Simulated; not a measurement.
# Phonon dispersion of TiSi2Ni

Computed with an electronic-structure code, DFT PBE, scalar-relativistic, plane waves, PAW. Cutoff 420 eV, 10×8×8 k-points (Γ-centred), Fermi-Dirac smearing of 0.15 eV. No spin polarisation. Phonons by linear response, acoustic sum rule imposed.

The cell, relaxed at this level:
```yaml
crystal:
  lattice:
    - [3.81395, 0.00000, 0.00000]
    - [0.00000, 5.52081, 0.00000]
    - [0.00000, 0.00000, 4.98864]
  atoms:
    - { symbol: Ti, position: [0.50000, 0.08870, 0.38606] }
    - { symbol: Ti, position: [0.00000, 0.91130, 0.88606] }
    - { symbol: Si, position: [0.00000, 0.77016, 0.39475] }
    - { symbol: Si, position: [0.00000, 0.34708, 0.60343] }
    - { symbol: Si, position: [0.50000, 0.65292, 0.10343] }
    - { symbol: Si, position: [0.50000, 0.22984, 0.89475] }
    - { symbol: Ni, position: [0.50000, 0.60183, 0.61576] }
    - { symbol: Ni, position: [0.00000, 0.39817, 0.11576] }
```

It was reached by relaxing an invented guess, and it needn't be the stable form of this composition. In a metal, frequencies and elastic constants depend on the k mesh and the smearing, soft modes and shear constants most. The q mesh is coarse, so values between its points are rough.

Force constants from linear response on a 2×1×2 q mesh.

Path: Γ–X–S–Y–Γ–Z–U–R–T–Z | X–U | Y–T | S–R. Only the points of the 2×1×2 mesh were computed; the rest is interpolation, which is rough on so few points. On the mesh no mode is imaginary. Distance along the path (Å⁻¹), then the branches (cm⁻¹, negative for imaginary):
```
0.000  0 0 0 134 135 146 155 179 187 193 193 222 272 272 279 291 306 332 344 357 384 384 388 417
0.206  37 50 76 136 145 153 156 157 190 194 200 214 267 267 285 294 309 324 351 356 384 384 397 418
0.412  72 95 131 139 140 156 165 166 180 198 200 206 255 268 271 300 314 319 356 361 385 388 411 420
0.618  101 119 134 139 152 160 178 180 182 190 206 221 248 252 263 287 313 324 360 365 390 394 421 424
0.824  120 120 135 135 156 156 180 180 191 191 221 221 250 250 264 264 319 319 364 364 396 396 425 425
0.966  119 119 131 131 156 156 181 181 192 192 221 221 250 250 269 269 318 318 363 363 396 396 425 425
1.108  115 115 123 123 159 159 181 181 192 192 223 223 250 250 278 278 313 313 361 361 397 397 425 425
1.250  106 106 121 121 163 163 180 180 189 189 225 225 250 250 288 288 308 308 358 358 397 397 425 425
1.393  102 102 120 120 165 165 181 181 186 186 226 226 251 251 295 295 303 303 357 357 397 397 426 426
1.599  86 106 116 130 143 161 172 178 194 198 224 232 244 258 282 291 302 319 347 362 394 397 420 425
1.805  78 94 116 120 133 155 165 167 194 202 218 224 257 264 269 280 312 324 344 362 386 396 413 418
2.010  89 93 100 100 151 153 156 162 168 190 208 217 250 265 274 291 311 321 357 360 378 397 406 407
2.216  88 88 100 127 131 146 150 150 181 186 200 204 245 267 276 305 306 321 358 362 376 399 401 401
2.359  68 83 105 112 142 147 147 156 184 186 202 204 249 266 280 300 304 324 356 362 377 395 398 408
2.501  47 57 78 120 142 146 157 162 186 187 198 214 257 268 290 291 301 328 352 360 379 389 395 413
2.643  24 29 40 130 138 146 156 176 186 190 194 220 267 271 282 295 301 331 347 358 382 385 391 416
2.785  0 0 0 134 135 146 155 179 187 193 193 222 272 272 279 291 306 332 344 357 384 384 388 417
2.943  28 28 59 134 135 143 157 180 190 192 196 223 269 272 281 292 305 329 346 357 381 386 387 417
3.100  54 55 102 130 132 137 169 183 191 197 204 225 262 273 286 293 303 321 348 355 374 378 393 415
3.258  78 79 110 118 130 136 185 189 189 202 222 230 254 268 293 294 299 312 352 353 367 369 400 411
3.415  98 98 100 100 134 134 187 187 201 201 236 236 255 255 296 296 302 302 354 354 364 364 406 406
3.621  101 101 111 111 141 141 176 176 207 207 237 237 253 253 289 289 310 310 352 352 366 366 409 409
3.827  108 108 131 131 156 156 168 168 203 203 239 239 255 255 281 281 310 310 352 352 377 377 416 416
4.033  112 112 141 141 155 155 184 184 206 206 237 237 252 252 274 274 306 306 355 355 391 391 420 420
4.239  115 115 137 137 159 159 189 189 223 223 227 227 248 248 269 269 305 305 356 356 398 398 421 421
4.381  114 114 135 135 158 158 189 189 222 222 226 226 250 250 272 272 305 305 355 355 397 397 422 422
4.524  111 111 131 131 156 156 187 187 218 218 230 230 252 252 281 281 305 305 351 351 395 395 423 423
4.666  108 108 129 129 154 154 185 185 218 218 235 235 250 250 289 289 304 304 348 348 393 393 424 424
4.808  106 106 128 128 153 153 184 184 218 218 238 238 249 249 293 293 304 304 346 346 392 392 424 424
5.014  103 103 128 128 153 153 182 182 214 214 235 235 255 255 294 294 302 302 346 346 389 389 421 421
5.220  104 104 123 123 145 145 179 179 208 208 233 233 265 265 280 280 311 311 346 346 381 381 414 414
5.426  112 112 121 121 136 136 167 167 201 201 233 233 268 268 279 279 315 315 345 345 375 375 406 406
5.632  115 115 118 118 139 139 165 165 185 185 235 235 268 268 285 285 313 313 343 343 375 375 403 403
5.774  112 112 114 114 138 138 169 169 188 188 235 235 266 266 287 287 312 312 344 344 374 374 403 403
5.916  106 106 108 108 136 136 177 177 194 194 235 235 261 261 291 291 308 308 347 347 371 371 404 404
6.059  100 100 102 102 134 134 184 184 199 199 236 236 257 257 295 295 304 304 351 351 366 366 406 406
6.201  98 98 100 100 134 134 187 187 201 201 236 236 255 255 296 296 302 302 354 354 364 364 406 406
6.279  119 119 135 135 156 156 182 182 191 191 221 221 250 250 264 264 319 319 364 364 396 396 425 425
6.437  118 118 136 136 157 157 187 187 198 198 221 221 250 250 264 264 318 318 361 361 397 397 424 424
6.594  116 116 137 137 158 158 188 188 214 214 222 222 247 247 266 266 313 313 358 358 397 397 422 422
6.752  115 115 137 137 159 159 189 189 222 222 226 226 247 247 269 269 306 306 356 356 398 398 421 421
6.830  88 88 100 127 131 146 150 150 181 186 200 204 245 267 276 305 306 321 358 362 376 399 401 401
6.988  91 97 101 130 135 145 150 152 182 185 204 206 248 267 276 305 306 320 355 361 376 396 402 402
7.145  99 104 109 133 138 144 149 166 181 184 213 216 254 266 278 301 307 319 348 357 375 388 402 402
7.303  108 110 116 127 137 145 154 174 180 185 227 229 263 266 280 295 310 316 342 350 374 380 403 403
7.460  115 115 118 118 139 139 165 165 185 185 235 235 268 268 285 285 313 313 343 343 375 375 403 403
7.539  102 102 121 121 165 165 181 181 187 187 226 226 251 251 295 295 303 303 357 357 397 397 425 425
7.696  102 102 124 124 162 162 183 183 196 196 228 228 249 249 294 294 305 305 353 353 396 396 425 425
7.854  104 104 127 127 157 157 184 184 210 210 231 231 248 248 294 294 306 306 349 349 395 395 424 424
8.011  106 106 128 128 153 153 184 184 217 217 237 237 249 249 293 293 305 305 346 346 393 393 424 424
```

Timing: the PBE phonon run behind this took 32 min (wall time) on 4 threads of Arm Neoverse V1, with a peak memory of 3.2 GiB. Launch command: `dft run input.yaml --threads 4 --pin off --max-ram 8192MiB --backend cpu --events-out ev --progress --plain --runs-dir out`. The host was shared, so the time is rough. The program was a development build.
